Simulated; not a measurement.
Theory: DFT PBE, scalar-relativistic, plane waves, PAW. All cells share a 420 eV cutoff and Γ-centred k meshes spaced about 0.3 Å⁻¹ or finer (0.25 for metals, 2π included). No spin polarisation.

Relaxed structures of Si2P3, with energies over the first row. Coordination counts P atoms around Si (those within 1.25 times the shortest such distance or 1.15 times the sum of covalent radii; a plus sign parts nearer from farther groups; the shortest distance is added where it is long for a bond; a slash parts the counts of unlike sites).

```json
{"#": "1", "form": "P-3m1", "sites": "Si 2d, 2d; P 2d, 2d, 2c", "V (Å³/atom)": "24.2", "coordination": "Si 3", "ΔE (meV/atom)": "0"}
{"#": "2", "form": "P-3m1", "sites": "Si 2d, 2d; P 2d, 2d, 2c", "V (Å³/atom)": "24.0", "coordination": "Si 3/3+3 from 3.9 Å", "ΔE (meV/atom)": "137"}
{"#": "3", "form": "R3m", "sites": "Si 3a, 3a; P 3a, 3a, 3a", "V (Å³/atom)": "16.8", "coordination": "Si 4/6", "ΔE (meV/atom)": "139"}
{"#": "4", "form": "tetradymite type, R-3m", "sites": "Si 6c; P 6c, 3a", "V (Å³/atom)": "15.5", "coordination": "Si 6", "ΔE (meV/atom)": "168"}
```

A further structure, relaxed alike:

```cif
data_structure
_symmetry_space_group_name_H-M 'P 1'
_symmetry_Int_Tables_number 1
_cell_length_a 6.3160
_cell_length_b 6.3160
_cell_length_c 6.3160
_cell_angle_alpha 148.261
_cell_angle_beta 60.647
_cell_angle_gamma 129.772
_cell_volume 100.96
loop_
_atom_site_label
_atom_site_type_symbol
_atom_site_fract_x
_atom_site_fract_y
_atom_site_fract_z
_atom_site_occupancy
Si1 Si 0.84106 0.00734 0.83372 1
Si2 Si 0.17361 0.00734 0.16628 1
P1 P 0.89401 0.23754 0.65646 1
P2 P 0.58108 0.23754 0.34354 1
P3 P 0.26025 0.26025 0.00000 1
```

Task: Where does it fall in the ranking, and at what energy?

Result: It falls between rows 1 and 2, 106 meV/atom above row 1, with space group Imm2 (No. 44) and 20.2 Å³/atom. Counting P atoms around Si, this cell has Si 4 and row 1 has Si 3. Row 1 holds Si–Si pairs (shortest 2.35 Å) and P–P nets (shortest 2.35 Å); in this cell the shortest Si–Si distance is 3.45 Å and the shortest P–P distance is 3.41 Å. Around Si lie 4 P at 2.26–2.29 Å; P on a site of symmetry m is surrounded by 3 Si at 2.26–2.29 Å; around P on a site of symmetry mm2 lie 2 Si at 2.26 Å.

The k mesh leaves some 4 meV/atom of noise in the energy of each metallic cell. No dispersion correction is applied, so the spacing and binding between layers, chains or molecules are poorly described (P-3m1 at 24.2 Å³/atom, P-3m1 at 24.0 Å³/atom, R3m), and this can change margins and order among such cells. In Imm2, R3m, R-3m an odd number of electrons in the primitive cell allows no gap without spin; a larger cell or a magnetic state could open one. With atoms moved at random, row 1 came back. Row 2, row 3, row 4 and the further cell had no clear such test and can be saddle points.

Wall times, where recorded: PBE cell relaxation (5 runs, 5 to 10 atoms), 87 s to 5.5 min each on one thread; PBE phonon run, 21 min on 3 threads. They ran on Intel Xeon at 2.5 GHz (Skylake/Cascade Lake). Launch command of the longest: `dft run input.yaml --threads 3 --pin off --max-ram 7680MiB --backend cpu --events-out ev --progress --plain --runs-dir out`. This isn't a like-for-like benchmark. The hosts were shared, and the program was a development build.
